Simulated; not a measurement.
# CdAg from its elements: all-electron against pseudopotential results

```xyz
2
Lattice="3.3879 0.0000 0.0000 0.0000 3.3879 0.0000 0.0000 0.0000 3.3879" Properties=species:S:1:pos:R:3 pbc="T T T"
Cd    1.6940    1.6940    1.6940
Ag    0.0000    0.0000    0.0000
```

The cell comes from a relaxation on PAW files under the same functional, begun from a database entry that needn't be the ground state.

Computed with an electronic-structure code; functional PBE, scalar-relativistic. Settings: a Γ-centred 12×12×12 k mesh, Fermi–Dirac smearing of 0.05 eV, no spin polarisation. Methods: LAPW: all electrons, basis error target 0.5 meV/atom; PAW: frozen-core files, cutoff 420 eV.

The elements are taken as Ag fcc, Cd hcp, each relaxed on PAW files under the same functional and computed by the same method as the compound; zero-point and thermal terms are left out.

**Question.** Give the formation energy by each method, with the residual pressure at this cell and the LAPW gap.

**Answer.** 

```json
{"method": "LAPW", "ΔE(formation) (eV/atom)": "-0.065", "P at this cell (GPa)": "-0.03", "gap (eV)": "0.00"}
{"method": "PAW", "ΔE(formation) (eV/atom)": "-0.065", "P at this cell (GPa)": "-0.03", "gap (eV)": "–"}
```

**Question.** Give the LAPW value for one formula unit in kJ/mol.

**Answer.** -0.065 eV/atom × 2 atoms × 96.485 kJ/(mol·eV) = -12.5 kJ/mol, at zero temperature and without zero-point motion.

Timing: of two timed runs behind this (inputs of 2 atoms), the shorter took 4.3 s of wall time and the longer 22 s, on one thread of Intel Xeon 6975P-C (Granite Rapids). Launch command: `dft run input.yaml --threads 1 --pin off --max-ram 2048MiB --backend cpu --events-out ev --progress --plain --runs-dir out`. The hosts were shared with other jobs. The program was a development build.
